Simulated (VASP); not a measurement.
# TePt (F-43m) in VASP: reference runs

Reference runs on TePt: the cell as given and a disturbed copy.

All numbers are computed with VASP 6.6.1; they aren't measurements. Logs are shortened: lines on timing, memory, paths and dates and some standing lists are left out, and cuts for length are marked.

## 1. The structure

Symmetry: F-43m, No. 216, cubic system. The conventional cell has a = 6.490 Å, b = 6.490 Å, c = 6.490 Å, α = 90.00°, β = 90.00°, γ = 90.00°. Pt (site symmetry -43m) is surrounded by 4 Te at 2.81 Å. Around Te (site symmetry -43m) lie 4 Pt at 2.81 Å.

Measurements of this composition are mostly on another form, of space group No. 166.

## 2. Single point, PBE

File INCAR:

```
SYSTEM = TePt
PREC = Accurate
ENCUT = 520
EDIFF = 1E-7
ISMEAR = -1
SIGMA = 0.05
LREAL = .FALSE.
LASPH = .TRUE.
NELM = 100
ALGO = Normal
ISIF = 2
LWAVE = .FALSE.
LCHARG = .FALSE.
GGA = PE
NBANDS = 15
```

File KPOINTS:

```
regular mesh
0
G
  7 7 7
  0 0 0
```

File POSCAR:

```
TePt
1.0
    0.0000000000      3.2450425500      3.2450425500
    3.2450425500      0.0000000000      3.2450425500
    3.2450425500      3.2450425500      0.0000000000
Pt Te
1 1
Direct
    0.0000000000      0.0000000000      0.0000000000
    0.2500000000      0.2500000000      0.2500000000
```

Potentials or basis: VASP PAW PBE potentials, release 64 (Pt, Te).

Command:

```sh
$ cat potpaw_PBE.64/Pt/POTCAR potpaw_PBE.64/Te/POTCAR > POTCAR
$ mpirun -np 1 vasp_std > vasp.out
```

OUTCAR:

```text
SYSTEM = TePt
   PREC = Accurate
   ENCUT = 520
   EDIFF = 1E-7
   ISMEAR = -1
   LREAL = .FALSE.
   LASPH = .TRUE.
   NELM = 100
   ISIF = 2
   GGA = PE

 ion  position               nearest neighbor table
   1  0.000  0.000  0.000-   2 2.81   2 2.81   2 2.81   2 2.81
   2  0.250  0.250  0.250-   1 2.81   1 2.81   1 2.81   1 2.81

  LATTYP: Found a face centered cubic cell.
 ALAT       =     6.4900851000

  Lattice vectors:

 A1 = (   0.0000000000,   3.2450425500,   3.2450425500)
 A2 = (   3.2450425500,   0.0000000000,   3.2450425500)
 A3 = (   3.2450425500,   3.2450425500,   0.0000000000)

Analysis of symmetry for initial positions (statically):
=====================================================================
 Subroutine PRICEL returns:
 Original cell was already a primitive cell.

 Routine SETGRP: Setting up the symmetry group for a
 face centered cubic supercell.

 Subroutine GETGRP returns: Found 24 space group operations
 (whereof 24 operations were pure point group operations)
 out of a pool of 48 trial point group operations.

The static configuration has the point symmetry T_d .

Analysis of symmetry for dynamics (positions and initial velocities):
=====================================================================
 Subroutine PRICEL returns:
 Original cell was already a primitive cell.

 Routine SETGRP: Setting up the symmetry group for a
 face centered cubic supercell.

 Subroutine GETGRP returns: Found 24 space group operations
 (whereof 24 operations were pure point group operations)
 out of a pool of 48 trial point group operations.

The dynamic configuration has the point symmetry T_d .

 Subroutine INISYM returns: Found 24 space group operations
 (whereof 24 operations are pure point group operations),
 and found     1 'primitive' translations

----------------------------------------------------------------------------------------

                                     Primitive cell

  volume of cell :      68.3426

  direct lattice vectors                    reciprocal lattice vectors
     0.000000000  3.245042550  3.245042550    -0.154081185  0.154081185  0.154081185
     3.245042550  0.000000000  3.245042550     0.154081185 -0.154081185  0.154081185
     3.245042550  3.245042550  0.000000000     0.154081185  0.154081185 -0.154081185

  length of vectors
     4.589183185  4.589183185  4.589183185     0.266876440  0.266876440  0.266876440

  position of ions in fractional coordinates (direct lattice)
     0.000000000  0.000000000  0.000000000
     0.250000000  0.250000000  0.250000000

  ion indices of the primitive-cell ions
   primitive index   ion index
                 1           1
                 2           2

----------------------------------------------------------------------------------------

 KPOINTS: regular mesh

Automatic generation of k-mesh.
 Grid dimensions read from file:
 generate k-points for:    7    7    7

 Generating k-lattice:

  Cartesian coordinates                     Fractional coordinates (reciprocal lattice)
    -0.022011598  0.022011598  0.022011598     0.142857143  0.000000000  0.000000000
     0.022011598 -0.022011598  0.022011598     0.000000000  0.142857143  0.000000000
     0.022011598  0.022011598 -0.022011598     0.000000000  0.000000000  0.142857143

  Length of vectors
     0.038125206  0.038125206  0.038125206

  Shift w.r.t. Gamma in fractional coordinates (k-lattice)
     0.000000000  0.000000000  0.000000000

 Subroutine IBZKPT returns following result:
 ===========================================

 Found     20 irreducible k-points:

 Following reciprocal coordinates:
            Coordinates               Weight
  0.000000  0.000000  0.000000      1.000000
  0.142857  0.000000  0.000000      8.000000
  0.285714  0.000000  0.000000      8.000000
  0.428571  0.000000  0.000000      8.000000
  0.142857  0.142857  0.000000      6.000000
  0.285714  0.142857  0.000000     24.000000
[... 12 lines left out ...]
 -0.428571  0.428571  0.142857     24.000000
 -0.285714  0.428571  0.142857     24.000000
   k-points           NKPTS =     20   k-points in BZ     NKDIM =     20   number of bands    NBANDS=     15
   number of dos      NEDOS =    301   number of ions     NIONS =      2
   total plane-waves  NPLWV =  46656
   dimension x,y,z NGX =    36 NGY =   36 NGZ =   36
   dimension x,y,z NGXF=    72 NGYF=   72 NGZF=   72
   ions per type =               1   1
   NGX,Y,Z   is equivalent  to a cutoff of  13.04, 13.04, 13.04 a.u.
   NGXF,Y,Z  is equivalent  to a cutoff of  26.08, 26.08, 26.08 a.u.
 SYSTEM =  TePt
   PREC   = accura    normal or accurate (medium, high low for compatibility)
   ISTART =      0    job   : 0-new  1-cont  2-samecut
   ICHARG =      2    charge: 1-file 2-atom 10-const
   ISPIN  =      1    spin polarized calculation?
   LNONCOLLINEAR =      F non collinear calculations
   LSORBIT =      F    spin-orbit coupling
   LASPH  =      T    aspherical Exc in radial PAW
   ENCUT  =  520.0 eV  38.22 Ry    6.18 a.u.   8.53  8.53  8.53*2*pi/ulx,y,z
   NELM   =    100;   NELMIN=  2; NELMDL= -5     # of ELM steps
   EDIFF  = 0.1E-06   stopping-criterion for ELM
   LREAL  =      F    real-space projection
[... 7 lines left out ...]
   TEBEG  =    0.0;   TEEND  =   0.0 temperature during run
   PSTRESS=    0.0 pullay stress
   NELECT =      16.0000    total number of electrons
   NUPDOWN=      -1.0000    fix difference up-down
   EMIN   =  10.00;   EMAX   =-10.00  energy-range for DOS
   EFERMI =   0.00;   METHOD = LEGACY
   ISMEAR =    -1;   SIGMA  =   0.05  broadening in eV -4-tet -1-fermi 0-gaus
   EFERMI_NEDOS =   21; number of points for ismear=-14 and -15
   IALGO  =     38    algorithm
   IMIX   =      4    mixing-type and parameters
     AMIX     =   0.40;   BMIX     =  1.00
     AMIX_MAG =   1.60;   BMIX_MAG =  1.00
  volume/ion in A,a.u.               =      34.17       230.60
  Fermi-wavevector in a.u.,A,eV,Ry     =   1.008984  1.906704 13.851403  1.018049
  Thomas-Fermi vector in A             =   2.141885
   LORBIT       =      0    0 simple, 1 ext, 2 COOP (PROOUT), +10 PAW based schemes
   GGA     = PE    functional components
   LHFCALC =     F    Hartree Fock is set to
   AEXX    =    0.0000 exact exchange contribution
   IVDW    =     0    specifies the selected vdW correction
   LEPSILON=     F    determine dielectric tensor
   LRPA    =     F    only Hartree local field effects (RPA)
 non-spin polarized calculation
  energy-cutoff  :      520.00
  volume of cell :       68.34
 maximum number of plane-waves:      1865
 NGX is ok and might be reduce to    36
   NGX = 17   NGY = 17   NGZ = 17

 number of electron      16.0000001 magnetization

 Free energy of the ion-electron system (eV)
  ---------------------------------------------------
  ext. energy  EPLUGINS =         0.00000000
  ---------------------------------------------------
  free energy    TOTEN  =        -8.90009003 eV

  energy without entropy =       -8.88289917  energy(sigma->0) =       -8.89149460

 E-fermi :   3.6673     XC(G=0):  -8.7411

 val. band max:        3.6312124921   @ k =  -0.2857   0.1429   0.0000
 cond. band min:       3.7465922015   @ k =   0.2857   0.2857   0.0000
 fundamental gap:      0.1153797094
 Fermi energy:         3.6672640087

 k-point     1 :       0.0000    0.0000    0.0000
  band No.  band energies     occupation
      1      -7.9654      2.00000
      2      -0.0581      2.00000
      3      -0.0581      2.00000
      4      -0.0581      2.00000
      5       1.6426      2.00000
      6       1.6426      2.00000
      7       4.5550      0.00000
      8       5.4169      0.00000
      9       5.4169      0.00000
     10       5.4169      0.00000
     11       9.1776      0.00000
     12       9.1776      0.00000
     13       9.1776      0.00000
     14      11.5518      0.00000
     15      14.3757      0.00000

 k-point     2 :       0.1429    0.0000    0.0000
  band No.  band energies     occupation
      1      -7.8768      2.00000
      2      -0.2029      2.00000
      3      -0.0120      2.00000
      4      -0.0120      2.00000
      5       1.6313      2.00000
      6       1.6313      2.00000
      7       3.8758      0.03040
      8       5.1831      0.00000
      9       5.1831      0.00000
     10       5.7501      0.00000
     11       8.9977      0.00000
     12       9.4587      0.00000
     13       9.4587      0.00000
     14      12.5684      0.00000
     15      13.4462      0.00000

 k-point     3 :       0.2857    0.0000    0.0000
  band No.  band energies     occupation
      1      -7.6647      2.00000
      2      -0.4831      2.00000
      3       0.0857      2.00000
      4       0.0857      2.00000
      5       1.6379      2.00000
      6       1.6379      2.00000
      7       2.7367      2.00000
      8       4.6983      0.00000
      9       4.6983      0.00000
     10       5.9477      0.00000
     11       9.7807      0.00000
     12       9.8971      0.00000
     13       9.8971      0.00000
     14      12.4217      0.00000
     15      13.3724      0.00000
[... 271 lines left out ...]
 k-point    19 :      -0.4286    0.4286    0.1429
  band No.  band energies     occupation
      1      -7.3019      2.00000
      2      -0.8167      2.00000
      3       0.2377      2.00000
      4       0.5522      2.00000
      5       1.5944      2.00000
      6       1.7051      2.00000
      7       2.0445      2.00000
      8       2.6569      2.00000
      9       3.2532      1.99949
     10       7.7633      0.00000
     11       8.3703      0.00000
     12      10.7737      0.00000
     13      12.2270      0.00000
     14      13.4079      0.00000
     15      15.2228      0.00000

 k-point    20 :      -0.2857    0.4286    0.1429
  band No.  band energies     occupation
      1      -7.2851      2.00000
      2      -0.6216      2.00000
      3      -0.0141      2.00000
      4       0.5472      2.00000
      5       1.4931      2.00000
      6       1.7113      2.00000
      7       2.1760      2.00000
      8       2.3949      2.00000
      9       3.3618      1.99556
     10       7.9181      0.00000
     11       9.1831      0.00000
     12      10.4255      0.00000
     13      11.3280      0.00000
     14      13.3985      0.00000
     15      14.6352      0.00000

------------------------ aborting loop because EDIFF is reached ----------------------------------------

  FORCE on cell =-STRESS in cart. coord.  units (eV):
  Direction    XX          YY          ZZ          XY          YZ          ZX
  --------------------------------------------------------------------------------------
  -------------------------------------------------------------------------------------
  Total       -4.5244054     -4.5244054     -4.5244054     -0.0000000     -0.0000000      0.0000000
  in kB     -106.0671522   -106.0671522   -106.0671522     -0.0000000     -0.0000000      0.0000000
  external PRESSURE =    -106.0671522 kB  Pullay stress =       0.0000000 kB

 VOLUME and BASIS-vectors are now :
 -----------------------------------------------------------------------------
  energy-cutoff  :      520.00
  volume of cell :       68.34
      direct lattice vectors                 reciprocal lattice vectors
     0.000000000  3.245042550  3.245042550    -0.154081185  0.154081185  0.154081185
     3.245042550  0.000000000  3.245042550     0.154081185 -0.154081185  0.154081185
     3.245042550  3.245042550  0.000000000     0.154081185  0.154081185 -0.154081185

 POSITION                                       TOTAL-FORCE (eV/Angst)
 -----------------------------------------------------------------------------------
      0.00000      0.00000      0.00000         0.000000      0.000000      0.000000
      1.62252      1.62252      1.62252        -0.000000      0.000000      0.000000
 -----------------------------------------------------------------------------------
    total drift:                               -0.000000     -0.000000     -0.000000

  FREE ENERGIE OF THE ION-ELECTRON SYSTEM (eV)
  ---------------------------------------------------
  free  energy   TOTEN  =        -8.9000900265 eV

  energy  without entropy=       -8.8828991704  energy(sigma->0) =       -8.89149460
```

Wall time 11 s (1 thread of Intel Xeon 6975P-C (Granite Rapids), shared host); peak memory 0.21 GiB.

What came out:

```yaml
Free_energy: -8.9001 eV
Pressure: -10.6 GPa
Band_gap_on_the_k_mesh: none (metal or under the smearing width)
```

## 3. Single point, PBE (atoms moved at random, drawn with an rms of 0.05 Å)

File INCAR:

```
ALGO     = Normal         # electronic algorithm
EDIFF    = 1E-7           # SCF threshold, eV
ENCUT    = 520            # plane-wave cutoff, eV
GGA      = PE             # functional
ISIF     = 2              # what is computed and relaxed
ISMEAR   = -1             # smearing method
LASPH    = True           # aspherical terms in the spheres
LCHARG   = False          # write CHGCAR
LREAL    = False          # projectors in reciprocal space
LWAVE    = False          # write WAVECAR
NBANDS   = 15             # bands
NELM     = 60             # most SCF steps
PREC     = Accurate       # precision mode
SIGMA    = 0.05           # smearing width, eV
```

File KPOINTS:

```
k-points
0
Gamma
  7 7 7
```

File POSCAR:

```
TePt
1.0
    0.0000000000      3.2450425500      3.2450425500
    3.2450425500      0.0000000000      3.2450425500
    3.2450425500      3.2450425500      0.0000000000
Pt Te
1 1
Direct
    0.0022910000     -0.0002910000      0.0013570000
    0.2432030000      0.2425970000      0.2648540000
```

Potentials or basis: VASP PAW PBE potentials, release 64 (Pt, Te).

Command:

```sh
$ cat potpaw_PBE.64/Pt/POTCAR potpaw_PBE.64/Te/POTCAR > POTCAR
$ mpirun -np 1 vasp_std > vasp.out
```

OUTCAR:

```text
EDIFF = 1E-7
   ENCUT = 520
   GGA = PE
   ISIF = 2
   ISMEAR = -1
   LASPH = True
   LREAL = False
   NELM = 60
   PREC = Accurate

 ion  position               nearest neighbor table
   1  0.002  1.000  0.001-   2 2.76   2 2.80   2 2.84   2 2.84
   2  0.243  0.243  0.265-   1 2.76   1 2.80   1 2.84   1 2.84

  LATTYP: Found a face centered cubic cell.
 ALAT       =     6.4900851000

  Lattice vectors:

 A1 = (   0.0000000000,   3.2450425500,   3.2450425500)
 A2 = (   3.2450425500,   0.0000000000,   3.2450425500)
 A3 = (   3.2450425500,   3.2450425500,   0.0000000000)

Analysis of symmetry for initial positions (statically):
=====================================================================
 Subroutine PRICEL returns:
 Original cell was already a primitive cell.

 Routine SETGRP: Setting up the symmetry group for a
 face centered cubic supercell.

 Subroutine GETGRP returns: Found  1 space group operations
 (whereof  1 operations were pure point group operations)
 out of a pool of 48 trial point group operations.

The static configuration has the point symmetry C_1 .

Analysis of symmetry for dynamics (positions and initial velocities):
[... 166 lines left out ...]

 k-point     1 :       0.0000    0.0000    0.0000
  band No.  band energies     occupation
      1      -7.9681      2.00000
      2      -0.1454      2.00000
      3      -0.0498      2.00000
      4       0.0152      2.00000
      5       1.6406      2.00000
      6       1.6456      2.00000
      7       4.5478      0.00000
      8       5.3642      0.00000
      9       5.4156      0.00000
     10       5.4689      0.00000
     11       9.1730      0.00000
     12       9.1758      0.00000
     13       9.2035      0.00000
     14      11.5515      0.00000
[... 401 lines left out ...]
      2      -0.4965      2.00000
      3       0.0229      2.00000
      4       0.1922      2.00000
      5       1.5435      2.00000
      6       1.7055      2.00000
      7       3.0799      1.99998
      8       4.2901      0.00001
      9       4.3441      0.00000
     10       6.7585      0.00000
     11       8.4260      0.00000
     12      10.2253      0.00000
     13      10.3908      0.00000
     14      12.2800      0.00000
     15      13.9111      0.00000

 [... further k-points ...]
[... 5 lines left out ...]
  --------------------------------------------------------------------------------------
  -------------------------------------------------------------------------------------
  Total       -4.4962303     -4.4957892     -4.5004323     -0.0057317     -0.0043958     -0.0087588
  in kB     -105.4066335   -105.3962939   -105.5051435     -0.1343709     -0.1030518     -0.2053356
  external PRESSURE =    -105.4360236 kB  Pullay stress =       0.0000000 kB

 VOLUME and BASIS-vectors are now :
 -----------------------------------------------------------------------------
  energy-cutoff  :      520.00
  volume of cell :       68.34
      direct lattice vectors                 reciprocal lattice vectors
     0.000000000  3.245042550  3.245042550    -0.154081185  0.154081185  0.154081185
     3.245042550  0.000000000  3.245042550     0.154081185 -0.154081185  0.154081185
     3.245042550  3.245042550  0.000000000     0.154081185  0.154081185 -0.154081185

 POSITION                                       TOTAL-FORCE (eV/Angst)
 -----------------------------------------------------------------------------------
      3.24850      0.01184      3.25153         0.053571      0.041109     -0.123115
      1.64670      1.64867      1.57644        -0.053571     -0.041109      0.123115
 -----------------------------------------------------------------------------------
    total drift:                               -0.000022     -0.000040      0.000039

  FREE ENERGIE OF THE ION-ELECTRON SYSTEM (eV)
  ---------------------------------------------------
  free  energy   TOTEN  =        -8.8960769059 eV

  energy  without entropy=       -8.8787525992  energy(sigma->0) =       -8.88741475
```

stdout:

```text
POSCAR found type information on POSCAR PtTe
 POSCAR found :  2 types and       2 ions
 scaLAPACK will be used
 LDA part: xc-table for (Slater+PW92), standard interpolation
 POSCAR, INCAR and KPOINTS ok, starting setup
 FFT: planning ... GRIDC
 FFT: planning ... GRID_SOFT
 FFT: planning ... GRID
 WAVECAR not read
 entering main loop
```

Wall time 69 s (1 thread of Intel Xeon 6975P-C (Granite Rapids), shared host); peak memory 0.34 GiB.

What came out:

```yaml
Free_energy: -8.8961 eV
Pressure: -10.5 GPa
Largest_force: 0.140 eV/Å
Band_gap_on_the_k_mesh: none (metal or under the smearing width)
```

Forces on the atoms (eV/Å):
```
Pt   0.054  0.041 -0.123
Te  -0.054 -0.041  0.123
```

Levels at points of the mesh, in eV from the Fermi level:
```
           k point  band 4  band 5  band 6  band 7  band 8  band 9  band 10  band 11  band 12  band 13
(0.00, 0.00, 0.00)   -3.65   -2.03   -2.02    0.88    1.70    1.75     1.80     5.51     5.51     5.54
```

Spin-orbit coupling is left out, which matters for the levels of Pt, Te.
